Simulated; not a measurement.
What DFT gives for YbGe2Pd2

```
Yb Ge Pd
1.0
    -2.26086    2.15664    4.94559
     4.32698   -0.01183   -0.07835
     2.23719    6.22792   -4.85207
Yb Ge Pd
2 4 4
Direct
  0.97388 0.00431 0.98742
  0.51883 0.05664 0.48511
  0.08822 0.45042 0.31459
  0.55159 0.37856 0.81611
  0.43024 0.64907 0.16906
  0.93393 0.63571 0.70850
  0.14356 0.27999 0.61309
  0.63154 0.27841 0.11572
  0.36042 0.72790 0.87202
  0.88104 0.71995 0.36276
```

The numbers come from plane-wave PAW DFT: PBE, no spin polarisation, 420 eV, 4×5×3 (shifted by 0.5, 0.5, 0.5 steps) k points, fermi-dirac occupations (width 0.1 eV). Nothing was relaxed.

Stress: The pressure is 12.7 GPa (compression positive), so with the atoms held at these fractions the cell would first expand; the forces are large, so a full relaxation may end otherwise. The principal stresses 7.8, 12.9, 17.3 GPa differ, so its shape would change too.
Charges: Bader charges in e: Yb +1.44, Ge -0.23 to +0.02, Pd -0.67 to -0.64. In the mean Yb gives up most and Pd takes most.
Electronic structure: It is a metal, with about 6 states/eV a cell as the mean within 0.25 eV of the Fermi level, mostly Ge p (28 %), Yb f (27 %) and Pd d (20 %).
Forces: The largest is on Pd10: 4.43 eV/Å, components (3.95, 0.24, -2.01). It makes 168° with the line to a nearest neighbour, Ge3 at 2.17 Å, pointing away from it.
Formation energy: -0.54 eV an atom against the elements' usual phases (free molecules for gases, crystals otherwise, with no correction for O₂ or N₂), so it is bound against them; other compounds may still compete. Relaxing would lower it.
Contacts: Ge–Pd at 2.17 Å: least valence density 0.76 e/Å³ and ELF 0.38 there. Ge–Ge at 2.40 Å: least valence density 0.49 e/Å³ and ELF 0.60 there. Yb–Pd at 2.93 Å: least valence density 0.21 e/Å³ and ELF 0.13 there. Both are smooth PAW fields, read partly inside the augmentation spheres.

Origin: a strained cell with displaced atoms, so it need not be a known compound. Caveats: no spin polarisation, so a magnetic state may lie lower; the k mesh is coarse if the cell is a metal; atoms or cell far from equilibrium; f levels without a U or exact exchange are poorly placed.

Timing: the run behind this (10 atoms in its input) took 4.3 min (wall time) on one thread (processor not recorded). The program was a development build.
